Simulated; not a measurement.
This AlGa2Sb3 structure is the end of a relaxation. The cell was found from a structure generator's guess, not taken from experiment.

These are results of an electronic-structure code, DFT PBE, scalar-relativistic, plane waves, PAW, not measurements. Cutoff 420 eV, Γ-centred mesh, Gaussian smearing, no spin polarisation.

```xyz
12
Lattice="4.3826 0.0000 0.0000 -2.1913 3.7955 0.0000 0.0000 0.0000 21.6655" Properties=species:S:1:pos:R:3 pbc="T T T"
Al    2.1913    1.2652   18.0517
Al    0.0000    2.5303    7.2189
Ga    2.1913    1.2652    3.6131
Ga    2.1913    1.2652   10.8408
Ga    0.0000    2.5303    0.0081
Ga    0.0000    2.5303   14.4458
Sb    2.1913    1.2652    6.3136
Sb    2.1913    1.2652   13.5393
Sb    2.1913    1.2652   20.7604
Sb    0.0000    2.5303    2.7065
Sb    0.0000    2.5303    9.9276
Sb    0.0000    2.5303   17.1463
```

Energies over the elements count from the elements' standard structures at the same level, with no fitted energy shifts.

(1) What space group does it have?

(2) What is its formation energy per atom?

(3) Is it a metal?

Answers

(1) P6_3mc (No. 186), with Al and Ga ordered on wurtzite sites. Conventional cell: a = 4.383 Å, c = 21.665 Å. Al has 4 Sb at 2.69–2.71 Å; around Ga on its first site lie 4 Sb at 2.69–2.70 Å; Ga on its second site is surrounded by 4 Sb at 2.69–2.70 Å; around Sb on its first site lie 3 Al at 2.69 Å and 1 Ga at 2.70 Å; 2 more sites not described.

(2) −0.16 eV/atom. It lies below the elements, which doesn't yet make it stable against other compounds or structures.

(3) It can't be told: by band count a gap of 0.04 eV opens on the 12×12×2 mesh, less than the smearing, so the run treats the cell as a metal.

The last run used a 12×12×2 mesh (in the run's order of axes) for its 12-atom cell and Gaussian smearing of 0.10 eV. Spin–orbit coupling, which can matter for Sb, is left out. Symmetry constrained the relaxation, so the result can be a saddle point.

Wall times with 12 atoms in the input, where recorded: PBE single point, 23 s; PBE cell relaxation (2 runs), 2.7 to 10 min each. They ran on one thread of Intel Xeon at 2.7 GHz. Launch command: `dft run input.yaml --threads 1 --pin off --max-ram 2560MiB --backend cpu --events-out ev --progress --plain --runs-dir out`. This isn't a like-for-like benchmark. The hosts were shared, so the times are rough. The program was a development build.
